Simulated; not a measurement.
# GaP: a single-point run

Wanted: a converged single-point run for GaP, and a check of what comes out. The structure is shown as the input types it. The cell is built on a prototype (CsCl type) and needn't be the phase found in nature.

Computed with an electronic-structure code (density functional or hybrid calculation with the settings of its input, plane waves (as first typed), unless a step's input says otherwise).

7 further runs of the same task are left out: 6 for a known fault of the program, 1 that didn't finish.

## 1. The system as given

The structure is cubic, space group Pm-3m (No. 221). Conventional cell: a = 3.186 Å, b = 3.186 Å, c = 3.186 Å, α = 90.00°, β = 90.00°, γ = 90.00°. Around Ga (site symmetry m-3m) lie 8 P at 2.76 Å. Around P (site symmetry m-3m) lie 8 Ga at 2.76 Å.

Structure file:

```cif
data_structure
_symmetry_space_group_name_H-M 'P 1'
_symmetry_Int_Tables_number 1
_cell_length_a 3.1864
_cell_length_b 3.1864
_cell_length_c 3.1864
_cell_angle_alpha 90.000
_cell_angle_beta 90.000
_cell_angle_gamma 90.000
_cell_volume 32.35
loop_
_atom_site_label
_atom_site_type_symbol
_atom_site_fract_x
_atom_site_fract_y
_atom_site_fract_z
_atom_site_occupancy
Ga1 Ga 0.00000 0.00000 0.00000 1
P1 P 0.50000 0.50000 0.50000 1
```

## 2. The calculation

File input.yaml:

```yaml
crystal:
  lattice:
    - [3.186435077, 0.0, 0.0]
    - [0.0, 3.186435077, 0.0]
    - [0.0, 0.0, 3.186435077]
  atoms:
    - { symbol: Ga, position: [0.0, 0.0, 0.0] }
    - { symbol: P, position: [0.5, 0.5, 0.5] }
kpoints:
  mp_grid: { grid: [6, 6, 6] }
hamiltonian:
  xc: pbesol
scf:
  occupations: { method: fermi_dirac, width: 0.02 }
  n_extra_bands: 4
  convergence: { dr2_threshold: 0.01 }
  max_iter: 52
output:
  forces: true
  stress: true
  eigenvalues: true
```

Started as:

```console
> dft run input.yaml --threads 4 --pin off --max-ram 3686MiB --backend cpu --events-out ev --progress --plain --runs-dir out
```

**Question.** How will this run end, and is anything wrong with its input?

This run ends as converged, with warnings (force scf threshold loose, stress scf threshold loose). Its log warns: «scf.convergence.dr2_threshold = 1e-2 eV is looser than this run's default, which is 1e-7 eV or tighter. The error in the forces grows as the threshold's square root ...»

The threshold asked is loose, but the program put off the close and ended at dr2 = 5.7e-8, so little accuracy was lost here.

The test: delete scf.convergence.dr2_threshold (the default then holds).

Cost: two timed runs behind this (inputs of 2 atoms) took 0.52 s of wall time each, on 4 threads (processor not recorded). Of these: PBEsol single point, 0.52 s. The program was a development build.
